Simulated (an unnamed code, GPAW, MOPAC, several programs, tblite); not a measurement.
## GeF (chair-type functionalised monolayer) from semi-empirical methods to plane-wave DFT

A free-standing chair-type functionalised monolayer of GeF, relaxed with r2SCAN in the unnamed code, was computed with several methods. The sheet's in-plane cell has a = 4.171 Å, b = 4.171 Å (γ = 120.0°), and its outermost atoms lie 4.09 Å apart along the normal. Ge is surrounded by 1 F at 1.74 Å and 3 Ge at 2.48 Å; F is surrounded by 1 Ge at 1.74 Å. No spin polarisation. The prototype was imposed, so other structures may be more stable.

```cif
data_structure
_symmetry_space_group_name_H-M 'P 1'
_symmetry_Int_Tables_number 1
_cell_length_a 4.1712
_cell_length_b 4.1712
_cell_length_c 31.7708
_cell_angle_alpha 90.000
_cell_angle_beta 90.000
_cell_angle_gamma 120.000
_cell_volume 478.72
loop_
_atom_site_label
_atom_site_type_symbol
_atom_site_fract_x
_atom_site_fract_y
_atom_site_fract_z
_atom_site_occupancy
Ge1 Ge 0.33333 0.66667 0.32421 1
Ge2 Ge 0.66667 0.33333 0.30530 1
F1 F 0.33333 0.66667 0.37912 1
F2 F 0.66667 0.33333 0.25038 1
```
Periodic in the plane only; c spans the vacuum.

Gaps and times are for a single point on this cell. Times are rough, from shared hosts (Arm Neoverse V1), and each method has its own mesh and cell size. PM6 (MOPAC), PM7 (MOPAC), GFN1-xTB (tblite), GFN2-xTB (tblite) treat a cluster of cells at its zone centre, which samples few k points: where these miss a band edge, the gap comes out too large for that reason alone. Gaps from k meshes are read at a limited set of points (mesh, symmetry points, PBE's band edges), so each method's own least gap may be somewhat smaller. xTB and the PM methods were fitted mostly to molecules, and can miss a solid's gap by electronvolts. Minimal bases can be far off for gaps. GLLB-SC's gap includes the derivative discontinuity. d marks a direct gap, i an indirect one (no mark: not told apart), a dash a value that wasn't computed or didn't pass its checks.

```
                              method              kind  gap (eV)  atoms computed  processor time
                   GFN1-xTB (tblite)     tight binding         0              36
                   GFN2-xTB (tblite)     tight binding         0              36
                         PM6 (MOPAC)    semi-empirical      4.92              36
                         PM7 (MOPAC)    semi-empirical      4.61              36
light PBE (260 eV and a coarse mesh)  light plane-wave    0.15 d               4           4.6 s
              PBE/single zeta (GPAW)       small basis         0               4
                                 PBE         semilocal    0.15 d               4            19 s
                      GLLB-SC (GPAW)   model potential      0.66               4
                              r2SCAN         semilocal    0.38 d               4            51 s
```

Against r2SCAN (0.38 eV) and with closed or daggered gaps left aside, the nearest gap at the points sampled is that of light PBE (260 eV and a coarse mesh) (-0.23 eV) and the farthest that of PM6 (MOPAC) (+4.54 eV). r2SCAN is only a yardstick of convenience: semilocal gaps usually lie below measured ones, which GLLB-SC and hybrids aim to mend.

The runs are scalar-relativistic, without spin-orbit coupling.
